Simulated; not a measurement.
# How the conductance of Zr/AlN/Zr changes with thickness, part 4 of 7

How fast does the current through Zr/AlN/Zr fall with each added layer? Both electrodes are Zr hcp(0001); the barrier is AlN zinc blende(111) (whole bilayers). In the first transport cell, after relaxation, the nearest pair of electrode and barrier is Zr–N at 2.11 Å, along the normal, at the lower face and Zr–Al at 3.28 Å, at a slant, at the upper one. All share a net of side 3.171 Å, which strains the lower electrode by -1.8 % and the barrier by +1.9 %, against typed lattice constants near PBE's. The first steps treat the bulk electrodes alone.

PBE DFT, plane waves, PAW files (the session's first sound run).

So far, transmission at the Fermi level (a spin, zone mean): step 4 (the open system: T(E)) 9.6e-4. Also channels of the lower lead: step 4 0.701.

## 5. Conductance on a fine mesh, atomic planes in the barrier 4, gap between the electrodes 8.01 Å

Level of this step: PBE DFT, plane waves, PAW files; ballistic transmission by layer matching between semi-infinite leads.

System of this step: Zr/AlN/Zr. The cell holds 26 atoms: 22 Zr, 2 N and 2 Al. Its edges and angles: a = 3.171 Å, b = 3.171 Å, c = 74.745 Å, α = 90.0°, β = 90.0°, γ = 120.0°. Regions: left electrode, 11 atoms (11 Zr); barrier, 4 atoms (2 N and 2 Al); right electrode, 11 atoms (11 Zr). Vacuum lies along c.

The conductance needs T(E) within ten thermal energies of the Fermi level, on steps under 1.5 kT, and a finer mesh (30×30), since the current can rest on few wavevectors.

Contents of input.yaml:

```yaml
crystal:
  lattice:
    - [3.171, 0.0, 0.0]
    - [-1.5855, 2.7461665554, 0.0]
    - [0.0, 0.0, 74.7445695624]
  atoms:
    - { symbol: Zr, position: [0.33333333, 0.66666667, 0.0936522886] }
    - { symbol: Zr, position: [0.0, 0.0, 0.1288420226] }
    - { symbol: Zr, position: [0.33333333, 0.66666667, 0.1640317565] }
    - { symbol: Zr, position: [0.0, 0.0, 0.1992214905] }
    - { symbol: Zr, position: [0.33333333, 0.66666667, 0.2344112245] }
    - { symbol: Zr, position: [0.0, 0.0, 0.2696009584] }
    - { symbol: Zr, position: [0.33333333, 0.66666667, 0.3047906924] }
    - { symbol: Zr, position: [0.0, 0.0, 0.3399804264] }
    - { symbol: Zr, position: [0.33333333, 0.66666667, 0.3751701603] }
    - { symbol: Zr, position: [0.0, 0.0, 0.4103598943] }
    - { symbol: Zr, position: [0.33333333, 0.66666667, 0.4480881346] }
    - { symbol: "N", position: [0.33333333, 0.66666667, 0.476378492] }
    - { symbol: Al, position: [0.66666667, 0.33333333, 0.4843556218] }
    - { symbol: "N", position: [0.66666667, 0.33333333, 0.5098356003] }
    - { symbol: Al, position: [0.0, 0.0, 0.518892119] }
    - { symbol: Zr, position: [0.33333333, 0.66666667, 0.5553153426] }
    - { symbol: Zr, position: [0.0, 0.0, 0.5896401057] }
    - { symbol: Zr, position: [0.33333333, 0.66666667, 0.6248298397] }
    - { symbol: Zr, position: [0.0, 0.0, 0.6600195736] }
    - { symbol: Zr, position: [0.33333333, 0.66666667, 0.6952093076] }
    - { symbol: Zr, position: [0.0, 0.0, 0.7303990416] }
    - { symbol: Zr, position: [0.33333333, 0.66666667, 0.7655887755] }
    - { symbol: Zr, position: [0.0, 0.0, 0.8007785095] }
    - { symbol: Zr, position: [0.33333333, 0.66666667, 0.8359682435] }
    - { symbol: Zr, position: [0.0, 0.0, 0.8711579774] }
    - { symbol: Zr, position: [0.33333333, 0.66666667, 0.9063477114] }
kpoints:
  mp_grid: { grid: [12, 12, 1] }
scf:
  occupations: { method: fermi_dirac, width: 0.1 }
  max_iter: 150
hamiltonian:
  xc: pbe
output:
  transmission:
    kmesh: [30, 30]
    e_range: [-0.26, 0.27]
    de: 0.0375
    leads: [[4, 6], [20, 22]]
```

The run is started by

```
dft run input.yaml --threads 4 --pin off --max-ram 12288MiB --backend cpu --events-out ev --progress --plain --runs-dir out
```

Numbers of over 12 decimals in the logs are rounded to 6 here.

The program printed:

```text
[...]
Crystal: 26 atoms, lattice volume = 650.883 Å³
Basis set: ecut = 420 eV, 12717 PW (Γ)
Bands: 168, of which v1, the nominal top of the filled ones, is band 140 counted from 1 (139 counted from 0)
Symmetry: 6 space group operations
[...]
k-points: 19 of 144 (time reversal used)
[...]
SCF iter   1: F=—  HF=-93890.296128 eV  |F-HF|=—  |Δ(HF+E_count)|=         —  Δρ=7.64e-3  dr2=5.01e1  ethr=1.77e-3  ⟨swp⟩=7.6  Hψ=13158  notcnv=0
[...]
SCF iter   8: F=-93890.071645 eV  HF=-93890.071645 eV  |F-HF|=3.57e-8  |Δ(HF+E_count)|=   1.34e-7  Δρ=2.52e-6  dr2=8.62e-8  ethr=3.57e-11  ⟨swp⟩=10.3  Hψ=12353  notcnv=0
SCF 1 converged in 8 iterations: F = -93890.071645 eV  dr2 = 8.62e-8
[...]
transmission: 639 of 6279 steps passed
transmission: 1260 of 6279 steps passed
[...]
transmission: 6279 of 6279 steps passed
SCF converged after 8 iterations
Free energy (F): -93890.071645 eV
[...]
Internal energy: -93889.153309 eV  (E = F + TS)
E sigma→0 (E₀):  -93889.612477 eV
Entropy (-TS):   -0.918337 eV (-35.321 meV/atom)
Fermi energy:    10.979695 eV
[...]
--- Band table (eV; the first three rows and the last of 19) ---
  k-point 0: bands = [... 136 lower, 11.6536, 11.6553, 11.7323, 11.8527, 11.8527, 11.8546, 11.8546, 11.8551, ... 24 higher]
  k-point 1: bands = [... 136 lower, 11.4161, 11.4177, 11.4745, 11.5200, 11.5385, 11.6469, 11.6514, 11.6613, ... 24 higher]
  k-point 2: bands = [... 136 lower, 10.9807, 11.0787, 11.0865, 11.0955, 11.1792, 11.2031, 11.2313, 11.2999, ... 24 higher]
  k-point 18: bands = [... 136 lower, 10.2928, 10.2934, 10.7746, 10.9858, 11.0196, 11.0200, 11.0307, 11.0308, ... 24 higher]
--- Transmission ---
  basis      : 85 plane waves across, 69 finite elements along
  points     : 91, standing for a mesh of 30 x 30
  filling    : by the input's occupations and mesh, since the crystals that have channels conduct as metals do. If one of these is a semiconductor, that mesh has misplaced its level
[...]
filled         : 33.6 meV under the level at which it is neutral
    channels       : 6.655556e-1 a spin
    conductance    : 6.3059e14 S/m² at 300 K; may be off by some 0.0 % by where its bands' edges are placed, 6.3 % from the k-mesh, 11.8 % from the distance to neutral
    slowest decay  : 0.0090 /Å at (0.1667, 0.0333)
[...]
filled         : 38.2 meV under the level at which it is neutral
    channels       : 6.455556e-1 a spin
[...]
slowest decay  : 0.0144 /Å at (0.2000, 0.1667)
  junction   : crystal 0 to crystal 1, 19.53 to 51.35 Å
    transmission   : 9.615053e-3 a spin
    conductance    : 8.6372e12 S/m² at 300 K (8.5356e12 on every other point, 8.9150e12 on every other energy)
    error estimate : 3.2 % from the energy spacing and 28.7 % from band edges of the leads and from resonances (wavevectors taken as independent; lower de), 11.0 % from the k-mesh, 87.9 % from the steps of its leads' Hamiltonians or their offsets (lay more layers), 0.9 % from the distance to neutral
    resistance     : 1.1419e-1 Ω µm² beyond half of each lead's own
```

Elapsed: 5.6 min, on 4 threads of Arm Neoverse V2, shared host; peak memory 3.1 GiB; 16 min of CPU time.

This step gave:

- free energy: -93890.0716 eV
- Fermi energy: 10.98 eV
- transmission at the Fermi level (a spin, zone mean): 0.009615
- channels of the lower lead: 0.6656
- channels of the upper lead: 0.6456
- ballistic conductance of the lower lead: 6.31e14 S/m²
- potential step in the upper lead: 31.8 meV
- ballistic conductance of the upper lead: 6.23e14 S/m²
- junction conductance: 8.64e12 S/m²
- error estimates by source, in the log's order: 3.2, 28.7, 11, 87.9, 0.9 %
- resistance-area product beyond the leads: 0.1142 Ω um²

One spin. Transmission, zone mean against energy, zero at the Fermi level:

```tsv
energy (eV)	transmission, zone mean
-0.260	0.0276
-0.223	0.0208
-0.185	0.0173
-0.147	0.0153
-0.110	0.0129
-0.072	0.0119
-0.035	0.0105
0.003	0.00962
0.040	0.00886
0.077	0.0104
0.115	0.0110
0.152	0.0127
0.190	0.0161
0.228	0.0203
0.265	0.0242
```

One spin. The open channels, zone mean by energy, zero at the Fermi level:

```tsv
energy (eV)	lower lead	upper lead
-0.260	0.523	0.523
-0.223	0.537	0.537
-0.185	0.597	0.61
-0.147	0.577	0.603
-0.110	0.546	0.546
-0.072	0.619	0.619
-0.035	0.652	0.652
0.003	0.666	0.646
0.040	0.78	0.807
0.077	0.9	0.9
0.115	1.01	0.98
0.152	1.17	1.17
0.190	1.3	1.3
0.228	1.4	1.37
0.265	1.41	1.41
```

Transmission over k1 and k2. At 0.0025 eV from the Fermi level.

Ten even steps from '_' (0.000) to '@' (0.159), each cell a mean:
```
________________________________________..............______
__________________________________________....::%%......____
__________________________________________......::__......__
__________________________________________....::==____++....
____________________________________________....**..__**::..
________________________________________________............
________________________....________________________........
______________________::--------____________________________
__________________..::==--::::::--::..______________________
____________________..==::..__....----______________________
______________________==--..______..----____________________
________________________--::..____..::==..__________________
________________________::----::..::::==::..________________
__________________________....----------....________________
__........________________________::::______________________
__............______________________________________________
__..::--....--..____________________________________________
__..::%%____##::....________________________________________
__......______......________________________________________
______......@@::....________________________________________
________..............______________________________________
____________..____..________________________________________
```
Columns: k1 (b1) from -0.5 to 0.467; rows upwards: k2 (b2) from -0.5 to 0.467.

G = 8.6e12 S/m² (1/G = 0.116 Ω µm²). The largest error estimate is 88 %, from the leads' potential steps. In the worse lead the potential repeats within 64 meV, which the program flags as too much for a lead, so G carries that doubt. By hand, Landauer's formula with T at one energy: G = (e²/h) ΣT / A = 3.874e-5 S × 0.0192 / 8.708 Å² = 8.6e12 S/m², with T summed over both spins. The printed value averages T over the Fermi window and is 1.0 times this.

## 6. Conductance on a fine mesh, 28 atoms

System of this step: Zr/AlN/Zr. The cell holds 28 atoms: 22 Zr, 3 N and 3 Al. Cell: a = 3.171 Å, b = 3.171 Å, c = 77.275 Å, α = 90.0°, β = 90.0°, γ = 120.0°. Regions: left electrode, 11 atoms (11 Zr); barrier, 6 atoms (3 N and 3 Al); right electrode, 11 atoms (11 Zr). Vacuum lies along c.

Barrier layers are added or taken out in the middle, and the relaxed faces stay.

Contents of input.yaml:

```yaml
crystal:
  lattice:
    - [3.171, 0.0, 0.0]
    - [-1.5855, 2.7461665554, 0.0]
    - [0.0, 0.0, 77.2753246318]
  atoms:
    - { symbol: Zr, position: [0.33333333, 0.66666667, 0.0905851905] }
    - { symbol: Zr, position: [0.0, 0.0, 0.124622466] }
    - { symbol: Zr, position: [0.33333333, 0.66666667, 0.1586597416] }
    - { symbol: Zr, position: [0.0, 0.0, 0.1926970171] }
    - { symbol: Zr, position: [0.33333333, 0.66666667, 0.2267342927] }
    - { symbol: Zr, position: [0.0, 0.0, 0.2607715682] }
    - { symbol: Zr, position: [0.33333333, 0.66666667, 0.2948088438] }
    - { symbol: Zr, position: [0.0, 0.0, 0.3288461194] }
    - { symbol: Zr, position: [0.33333333, 0.66666667, 0.3628833949] }
    - { symbol: Zr, position: [0.0, 0.0, 0.3969206705] }
    - { symbol: Zr, position: [0.33333333, 0.66666667, 0.4334133167] }
    - { symbol: "N", position: [0.33333333, 0.66666667, 0.4607771692] }
    - { symbol: Al, position: [0.66666667, 0.33333333, 0.4684930493] }
    - { symbol: "N", position: [0.66666667, 0.33333333, 0.4931385623] }
    - { symbol: Al, position: [0.0, 0.0, 0.5012379876] }
    - { symbol: "N", position: [0.0, 0.0, 0.5258884095] }
    - { symbol: Al, position: [0.33333333, 0.66666667, 0.5346483286] }
    - { symbol: Zr, position: [0.66666667, 0.33333333, 0.5698786971] }
    - { symbol: Zr, position: [0.33333333, 0.66666667, 0.6030793295] }
    - { symbol: Zr, position: [0.66666667, 0.33333333, 0.6371166051] }
    - { symbol: Zr, position: [0.33333333, 0.66666667, 0.6711538806] }
    - { symbol: Zr, position: [0.66666667, 0.33333333, 0.7051911562] }
    - { symbol: Zr, position: [0.33333333, 0.66666667, 0.7392284318] }
    - { symbol: Zr, position: [0.66666667, 0.33333333, 0.7732657073] }
    - { symbol: Zr, position: [0.33333333, 0.66666667, 0.8073029829] }
    - { symbol: Zr, position: [0.66666667, 0.33333333, 0.8413402584] }
    - { symbol: Zr, position: [0.33333333, 0.66666667, 0.875377534] }
    - { symbol: Zr, position: [0.66666667, 0.33333333, 0.9094148095] }
kpoints:
  mp_grid: { grid: [12, 12, 1] }
scf:
  occupations: { method: fermi_dirac, width: 0.1 }
  max_iter: 150
hamiltonian:
  xc: pbe
output:
  transmission:
    kmesh: [30, 30]
    e_range: [-0.26, 0.27]
    de: 0.0375
    leads: [[4, 6], [22, 24]]
```

The program printed:

```text
[...]
Crystal: 28 atoms, lattice volume = 672.921 Å³
Basis set: ecut = 420 eV, 13123 PW (Γ)
Bands: 173, of which v1, the nominal top of the filled ones, is band 144 counted from 1 (143 counted from 0)
Symmetry: 6 space group operations
[...]
k-points: 19 of 144 (time reversal used)
[...]
SCF iter   1: F=—  HF=-94814.449855 eV  |F-HF|=—  |Δ(HF+E_count)|=         —  Δρ=7.20e-3  dr2=3.99e1  ethr=1.77e-3  ⟨swp⟩=7.8  Hψ=13520  notcnv=0
[...]
SCF iter   9: F=-94814.245587 eV  HF=-94814.245587 eV  |F-HF|=1.59e-9  |Δ(HF+E_count)|=   8.75e-8  Δρ=1.49e-6  dr2=2.98e-8  ethr=3.47e-11  ⟨swp⟩=11.7  Hψ=8782  notcnv=0
SCF 1 converged in 9 iterations: F = -94814.245587 eV  dr2 = 2.98e-8
[...]
transmission: 657 of 6461 steps passed
transmission: 1296 of 6461 steps passed
[...]
transmission: 6461 of 6461 steps passed
SCF converged after 9 iterations
Free energy (F): -94814.245587 eV
[...]
Internal energy: -94813.328122 eV  (E = F + TS)
E sigma→0 (E₀):  -94813.786855 eV
Entropy (-TS):   -0.917465 eV (-32.767 meV/atom)
Fermi energy:    10.898051 eV
[...]
--- Band table (eV; the first three rows and the last of 19) ---
  k-point 0: bands = [... 140 lower, 11.5719, 11.5735, 11.6512, 11.7710, 11.7710, 11.7729, 11.7729, 11.7734, ... 25 higher]
  k-point 1: bands = [... 140 lower, 11.3344, 11.3360, 11.3934, 11.4382, 11.4570, 11.5654, 11.5694, 11.5797, ... 25 higher]
  k-point 2: bands = [... 140 lower, 10.8992, 10.9984, 11.0044, 11.0116, 11.0981, 11.1203, 11.1495, 11.2167, ... 25 higher]
  k-point 18: bands = [... 140 lower, 10.2112, 10.2118, 10.6944, 10.9022, 10.9379, 10.9384, 10.9491, 10.9491, ... 25 higher]
--- Transmission ---
  basis      : 85 plane waves across, 71 finite elements along
  points     : 91, standing for a mesh of 30 x 30
[...]
filled         : 33.6 meV under the level at which it is neutral
    channels       : 6.655556e-1 a spin
[...]
slowest decay  : 0.0089 /Å at (0.1667, 0.0333)
[...]
filled         : 38.2 meV under the level at which it is neutral
    channels       : 6.455556e-1 a spin
[...]
slowest decay  : 0.0143 /Å at (0.2000, 0.1667)
  junction   : crystal 0 to crystal 1, 19.53 to 53.88 Å
    transmission   : 1.223515e-3 a spin
[...]
resistance     : 8.6956e-1 Ω µm² beyond half of each lead's own
```

Run time: 7.2 min. Hardware: 4 threads; peak memory 3.2 GiB; 18 min of CPU time.

Numbers from this step:

- free energy: -94814.2456 eV
- Fermi energy: 10.90 eV
- transmission at the Fermi level (a spin, zone mean): 0.001224
- potential step in the upper lead: 32.1 meV
- junction conductance: 1.15e12 S/m²
- error estimates by source, in the log's order: 1.3, 54.7, 8.5, 64.5, 2.6 %
- resistance-area product beyond the leads: 0.8696 Ω um²

One spin. Table of transmission, zone mean by energy, zero at the Fermi level:

```tsv
energy (eV)	transmission, zone mean
-0.260	0.00377
-0.223	0.00291
-0.185	0.00242
-0.147	0.00207
-0.110	0.00177
-0.072	0.00156
-0.035	0.00139
0.003	0.00122
0.040	0.00115
0.077	0.00130
0.115	0.00137
0.152	0.00188
0.190	0.00227
0.228	0.00275
0.265	0.00322
```

One spin. Open channels, zone mean against energy, zero at the Fermi level:

(Unchanged from step 5.)

Transmission over k1 and k2. At 0.0025 eV from the Fermi level.

Ten even steps from '0' (0.00 × 1e-2) to '9' (1.12 × 1e-2), each cell a mean:
```
000000000000000000003334333000
000000000000000000001222322210
000000000000000000003220000223
000000000000000000000232100133
100000000000000000000024300234
100000000000000000000001332233
100000000001330000000000123223
000000000115886601000000001001
000000000249876885200000000000
000000000129743358710000000000
000000000018842125961000000000
000000000001884324791000000000
000000000000378656894200000000
000000000000022889981100000000
032231000000000103311000000000
133223300000000000000000000000
143101341000000000000000000000
133200123200000000000000000000
032100002320000000000000000000
001221312220000000000000000000
000133343320000000000000000000
000010222210000000000111100000
```
Columns: k1 (b1) from -0.5 to 0.467; rows upwards: k2 (b2) from -0.5 to 0.467.

G = 1.1e12 S/m² (1/G = 0.871 Ω µm²), 0.13 times the step before of this kind. The largest error estimate is 64 %, from the leads' potential steps. In the worse lead the potential repeats within 64 meV, which the program flags as too much for a lead, so G carries that doubt.

## 7. Conductance on a fine mesh, atomic planes in the barrier 8, gap between the electrodes 13.08 Å

System of this step: Zr/AlN/Zr. The cell holds 30 atoms: 22 Zr, 4 N and 4 Al. Cell: a = 3.171 Å, b = 3.171 Å, c = 79.806 Å, α = 90.0°, β = 90.0°, γ = 120.0°. Regions: left electrode, 11 atoms (11 Zr); barrier, 8 atoms (4 N and 4 Al); right electrode, 11 atoms (11 Zr). Vacuum lies along c.

Barrier layers are added or taken out in the middle, and the relaxed faces stay.

Contents of input.yaml:

```yaml
crystal:
  lattice:
    - [3.171, 0.0, 0.0]
    - [-1.5855, 2.7461665554, 0.0]
    - [0.0, 0.0, 79.8060797012]
  atoms:
    - { symbol: Zr, position: [0.33333333, 0.66666667, 0.0877126157] }
    - { symbol: Zr, position: [0.0, 0.0, 0.1206705248] }
    - { symbol: Zr, position: [0.33333333, 0.66666667, 0.1536284339] }
    - { symbol: Zr, position: [0.0, 0.0, 0.1865863429] }
    - { symbol: Zr, position: [0.33333333, 0.66666667, 0.219544252] }
    - { symbol: Zr, position: [0.0, 0.0, 0.2525021611] }
    - { symbol: Zr, position: [0.33333333, 0.66666667, 0.2854600701] }
    - { symbol: Zr, position: [0.0, 0.0, 0.3184179792] }
    - { symbol: Zr, position: [0.33333333, 0.66666667, 0.3513758883] }
    - { symbol: Zr, position: [0.0, 0.0, 0.3843337974] }
    - { symbol: Zr, position: [0.33333333, 0.66666667, 0.4196692141] }
    - { symbol: "N", position: [0.33333333, 0.66666667, 0.4461653231] }
    - { symbol: Al, position: [0.66666667, 0.33333333, 0.4536365225] }
    - { symbol: "N", position: [0.66666667, 0.33333333, 0.4775004941] }
    - { symbol: Al, position: [0.0, 0.0, 0.485343076] }
    - { symbol: "N", position: [0.0, 0.0, 0.5092118008] }
    - { symbol: Al, position: [0.33333333, 0.66666667, 0.5170543827] }
    - { symbol: "N", position: [0.33333333, 0.66666667, 0.5409231075] }
    - { symbol: Al, position: [0.66666667, 0.33333333, 0.5494052382] }
    - { symbol: Zr, position: [0.0, 0.0, 0.5835184057] }
    - { symbol: Zr, position: [0.66666667, 0.33333333, 0.6156662026] }
    - { symbol: Zr, position: [0.0, 0.0, 0.6486241117] }
    - { symbol: Zr, position: [0.66666667, 0.33333333, 0.6815820208] }
    - { symbol: Zr, position: [0.0, 0.0, 0.7145399299] }
    - { symbol: Zr, position: [0.66666667, 0.33333333, 0.7474978389] }
    - { symbol: Zr, position: [0.0, 0.0, 0.780455748] }
    - { symbol: Zr, position: [0.66666667, 0.33333333, 0.8134136571] }
    - { symbol: Zr, position: [0.0, 0.0, 0.8463715661] }
    - { symbol: Zr, position: [0.66666667, 0.33333333, 0.8793294752] }
    - { symbol: Zr, position: [0.0, 0.0, 0.9122873843] }
kpoints:
  mp_grid: { grid: [12, 12, 1] }
scf:
  occupations: { method: fermi_dirac, width: 0.1 }
  max_iter: 150
hamiltonian:
  xc: pbe
output:
  transmission:
    kmesh: [30, 30]
    e_range: [-0.26, 0.27]
    de: 0.0375
    leads: [[4, 6], [24, 26]]
```

The program printed:

```text
[...]
Crystal: 30 atoms, lattice volume = 694.959 Å³
Basis set: ecut = 420 eV, 13563 PW (Γ)
Bands: 178, of which v1, the nominal top of the filled ones, is band 148 counted from 1 (147 counted from 0)
Symmetry: 6 space group operations
[...]
k-points: 19 of 144 (time reversal used)
[...]
channels       : 6.655556e-1 a spin
[...]
slowest decay  : 0.0090 /Å at (0.1667, 0.0333)
[...]
filled         : 38.2 meV under the level at which it is neutral
    channels       : 6.455556e-1 a spin
[...]
slowest decay  : 0.0142 /Å at (0.2000, 0.1667)
  junction   : crystal 0 to crystal 1, 19.53 to 56.41 Å
    transmission   : 1.952214e-4 a spin
[...]
resistance     : 5.5523e0 Ω µm² beyond half of each lead's own
[key lines of the parts left out:]
SCF converged after 10 iterations
Free energy (F): -95738.433730 eV
Fermi energy:    10.821617 eV
```

It took 6.6 min on 4 threads; peak memory 3.4 GiB.

G = 1.8e11 S/m² (1/G = 5.55 Ω µm²), 0.16 times the step before of this kind. The largest error estimate is 72 %, from the leads' potential steps. In the worse lead the potential repeats within 64 meV, which the program flags as too much for a lead, so G carries that doubt.

[end of part 4 of 7]

[Logs are printed without paths, hosts, clocks, repeated set-up lines and the standing remarks that a program may print on its own settings, such as how far it seeks lower states.]

[Hosts, paths, dates, database ids (printed as entryN), source tags and the programs' standing remarks are cut or masked in the printed files.]
